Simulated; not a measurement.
## Mg2P2O7: ¹⁷O NMR of the central transition

Cell: a structure deposited in the COD, ions relaxed with PBE at fixed cell.

Space group C2/m (No. 12); a = 6.4900, b = 8.2800, c = 4.5100 Å, β = 104.08°.

```
site  Wyckoff  site symmetry       x       y       z
  Mg       4h              2  0.5000  0.8115  0.5000
   P       4i              m  0.2201  0.0000  0.9060
  O5       2a            2/m  0.0000  0.0000  0.0000
  O6       8j              1  0.2266  0.1536  0.7195
 O10       4i              m  0.3828  0.0000  0.2150
```

One atom of each set is listed; the run and its k-mesh use a cell of 11 atoms with edges of 5.26, 5.26, 4.51 Å.

The numbers come from a DFT calculation (r2SCAN, plane waves and PAW, scalar-relativistic, 500 eV cutoff, Γ-centred 4×4×5 k-points, Fermi–Dirac smearing 0.02 eV).

¹⁷O has I = 5/2 and Q = -25.58 mb (Pyykkö 2018); at 14.1 T its Larmor frequency is ν₀ = 81.4 MHz. Only the quadrupole interaction is simulated: positions count from each site's isotropic chemical shift, and shift anisotropy, dipolar and J coupling are left out.

(1) What does the ¹⁷O spectrum (static powder) show for each site?

## Answers

(1) 

```csv
site,first shell,C_Q (MHz),η,P_Q (MHz),δ_QIS (ppm),breadth (kHz)
O5,"2 P at 1.59 Å, angle 180°",-9.81,0.08,9.82,-87.3,39.5
O6,"1 P at 1.53 Å, 2 Mg at 2.04–2.25 Å",-5.82,0.43,5.99,-32.5,18.0
O10,"1 P at 1.53 Å, 2 Mg at 2.05 Å",-6.05,0.37,6.19,-34.6,18.7
```

δ_QIS = −(ν_Q²/30ν₀²)[I(I+1) − 3/4](1 + η²/3) × 10⁶ ppm with ν_Q = 3|C_Q|/[2I(2I−1)]; it falls as 1/B₀² in ppm, and the breadth as 1/B₀ in kHz.

At O6 and O10 V_zz points along its shortest bond, to P (within 3°) in each case. At O5 V_zz points along the line of its two bonds (within 3°).

The largest force is 0.5 eV/Å, so the atoms aren't at the calculated equilibrium and relaxing them would move these values. The database positions were far from equilibrium, so the relaxed structure may not be the compound's real one.

Run time: the run behind this (11 atoms in its input) needed 56 s of wall time on one thread of Arm Neoverse N1. Launch command: `dft run input.yaml --threads 1 --pin off --max-ram 2560MiB --backend cpu --events-out ev --progress --plain --runs-dir out`. The host was shared, and the program was a development build.
